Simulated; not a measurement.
Runs of the program on MoS2. It takes space group C2/m (No. 12, monoclinic). Conventional cell: a = 6.296 Å, b = 3.860 Å, c = 4.439 Å, α = 90.00°, β = 90.04°, γ = 90.00°. Mo (site symmetry 2/m) is surrounded by 6 S at 2.35 to 2.60 Å. Around S (site symmetry m) lie 3 Mo at 2.35 to 2.60 Å. The cell comes from a database or a generator and needn't be the stable form of this composition.

```csv
task,level,cell,k mesh,cutoff (eV),basis error allowed,gap on the mesh (eV),pressure (GPa),relaxed volume (Å³/atom),largest force (eV/Å)
relaxation of cell and atoms,LDA,relaxed,6 × 6 × 5,-,0.002 eV/atom,-,0.0,(a),-
relaxation of cell and atoms,PBEsol,relaxed,6 × 6 × 5,-,0.002 eV/atom,-,0.0,(b),-
relaxation of cell and atoms,PBE,relaxed,6 × 6 × 5,-,0.002 eV/atom,-,0.0,20.94,-
single point,PBE,as given,8 × 8 × 6,277,0.001 eV/atom,none,-3.6,-,1.22
single point,PBE,"atoms moved at random, drawn with an rms of 0.05 Å",8 × 8 × 6,275,0.001 eV/atom,none,-4.8,-,1.42
```

Alike in all rows: potentials or basis all-electron LAPW, scalar-relativistic; no spin polarisation; smearing fermi-dirac 0.05 eV.

Problem. Fill in the values left out.

Solution. (a) 16.64; (b) 17.86.

Caveats: the k mesh is thin for a metal, which can move the energy by tens of meV per atom (some runs); this functional lacks dispersion, which binds the layers, so the pressure and a relaxed spacing across them are unreliable (some runs); the volume moved by over 15 % (some runs); this functional lacks dispersion, which binds the layers, so the pressure and a relaxed spacing across them are unreliable, and here the layers came unbound (some runs); forces of over 1 eV/Å show positions far from the minimum, so gaps and moduli don't describe the material at rest (some runs).

A k mesh can miss the band edges, and the runs leave out spin-orbit coupling on Mo.

A gap of «none» marks a metal or a gap under the smearing width.

Wall-clock times with 3 atoms in the input: PBE single point (2 runs), 64 s to 3.2 min each; LDA cell relaxation, 2.4 min; PBEsol cell relaxation, 2.5 min; PBE cell relaxation, 2.8 min. They ran on 2 threads of AMD EPYC (Zen 3) or Intel Xeon at 2.7 GHz. Launch command: `dft run input.yaml --threads 2 --pin off --max-ram 6144MiB --backend cpu --events-out ev --progress --plain --runs-dir out`. The times give a sense of scale, and aren't a controlled comparison. The hosts were shared with other jobs. The program was a development build.
